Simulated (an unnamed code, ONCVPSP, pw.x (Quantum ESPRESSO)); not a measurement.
## silicon: does the ONCV potential hold in the solid?

silicon, optimised norm-conserving Vanderbilt (ONCV), made with ONCVPSP 4.0.1.1 (patched build) (LDA (Perdew-Wang 92), scalar-relativistic). Core [Ne], reference 3s2 3p2. Waves: 3s: rc 1.85 bohr, ncon 4, nbas 8, qcut 3.9 1/bohr, 3 projectors, debl 0.6 Ha; 3p: rc 1.80 bohr, ncon 4, nbas 9, qcut 4.9 1/bohr, 1 projector; d scattering state at 0.24 Ha: rc 1.55 bohr, ncon 5, nbas 9, qcut 6.2 1/bohr, 2 projectors, debl 0.8 Ha. Local part: polynomial inside 1.05 bohr (lpopt 2, dvloc0 4 Ha). Core correction: Teter function, fcfact 2.75, rcfact 1.45.

Atomic tests: cutoffs needed: 7.3 Ha and 28 Ha (the cutoffs (Ha) at which the residual kinetic energy of the hardest occupied pseudo-wave falls to 1 and 0.1 mHa per electron) The cutoffs count occupied waves only; projector 2 of the d channel, the hardest unoccupied one, needs 20 Ha at the loose tolerance.; ghost test: ghosts flagged at negative energy: s at -1405.7 eV; GHOST(+) flagged for s at 157.3 eV; a true bound ghost makes a file unfit for plane-wave use; largest excitation error: +45 meV (all-electron minus pseudo) for 3s1 3p0, out of 4 test configurations.

Crystal test: diamond Si in pw.x 7.5, no spin, 9³ k-points, Fermi–Dirac smearing 0.01 Ry, cutoffs 65/260 Ry. The lattice is a test structure that the element need not adopt, and mesh and smearing are coarse.

pw.x input:

```
&control
  calculation='scf', prefix='x', pseudo_dir='./', outdir='./tmp', tstress=.true., disk_io='none'
/
&system
  ibrav=0, nat=2, ntyp=1, ecutwfc=65, ecutrho=260, nbnd=11,
  occupations='smearing', smearing='fd', degauss=0.01
/
&electrons
  conv_thr=1e-09, mixing_beta=0.4, electron_maxstep=70
/
ATOMIC_SPECIES
Si 1.0 Si.UPF
CELL_PARAMETERS angstrom
  0.00000000 2.70050288 2.70050288
  2.70050288 0.00000000 2.70050288
  2.70050288 2.70050288 0.00000000
ATOMIC_POSITIONS crystal
Si 0.0000 0.0000 0.0000
Si 0.2500 0.2500 0.2500
K_POINTS automatic
9 9 9 0 0 0
```

```bash
pw.x < Si.scf.in > Si.scf.out
```

**Question.** How does the run end?

**Answer.** It converges; the pressure is -0.51 GPa against -0.03 GPa from all-electron LAPW. Note: ghosts flagged at negative energy: s at -1405.7 eV; GHOST(+) flagged for s at 157.3 eV. A true bound ghost makes a file unfit for plane-wave use. The log shows:

```
     kinetic-energy cutoff     =      65.0000  Ry
     charge density cutoff     =     260.0000  Ry
     scf convergence threshold =      1.0E-09
     Exchange-correlation= SLA  PW   NOGX NOGC
     number of k points=    35  Fermi-Dirac smearing, width (Ry)=  0.0100
     iteration #  1     ecut=    65.00 Ry     beta= 0.40
     total energy              =     -16.88562559 Ry
     estimated scf accuracy    <       0.06069485 Ry
     iteration #  2     ecut=    65.00 Ry     beta= 0.40
     total energy              =     -16.88168111 Ry
     estimated scf accuracy    <       0.01555201 Ry
     iteration #  3     ecut=    65.00 Ry     beta= 0.40
     total energy              =     -16.88265028 Ry
     estimated scf accuracy    <       0.00026734 Ry
     iteration #  4     ecut=    65.00 Ry     beta= 0.40
     c_bands:  1 eigenvalues not converged
     c_bands:  1 eigenvalues not converged
     total energy              =     -16.88267746 Ry
     estimated scf accuracy    <       0.00000367 Ry
     iteration #  5     ecut=    65.00 Ry     beta= 0.40
     total energy              =     -16.88267871 Ry
     estimated scf accuracy    <       0.00000018 Ry
     iteration #  6     ecut=    65.00 Ry     beta= 0.40
     total energy              =     -16.88267875 Ry
     estimated scf accuracy    <          5.4E-09 Ry
     iteration #  7     ecut=    65.00 Ry     beta= 0.40
     the Fermi energy is     6.4109 ev
!    total energy              =     -16.88267875 Ry
     estimated scf accuracy    <          1.1E-10 Ry
     smearing contrib. (-TS)   =      -0.00036947 Ry
     The total energy is F=E-TS. E is the sum of the following terms:
     one-electron contribution =       4.98821465 Ry
     hartree contribution      =       1.07791117 Ry
     xc contribution           =      -6.05930953 Ry
     ewald contribution        =     -16.88912557 Ry
     convergence has been achieved in   7 iterations
          total   stress  (Ry/bohr**3)                   (kbar)     P=       -5.12
     Message from routine punch:
     Nothing written, as per user request (disk_io='none')
```

Cost: one of the runs behind this, made with ONCVPSP, needed 3.3 s of wall time on one thread of Intel Xeon 6975P-C. The command was `oncvpsp.x < Si.dat > Si.out`. The machine was shared, so the time is rough.
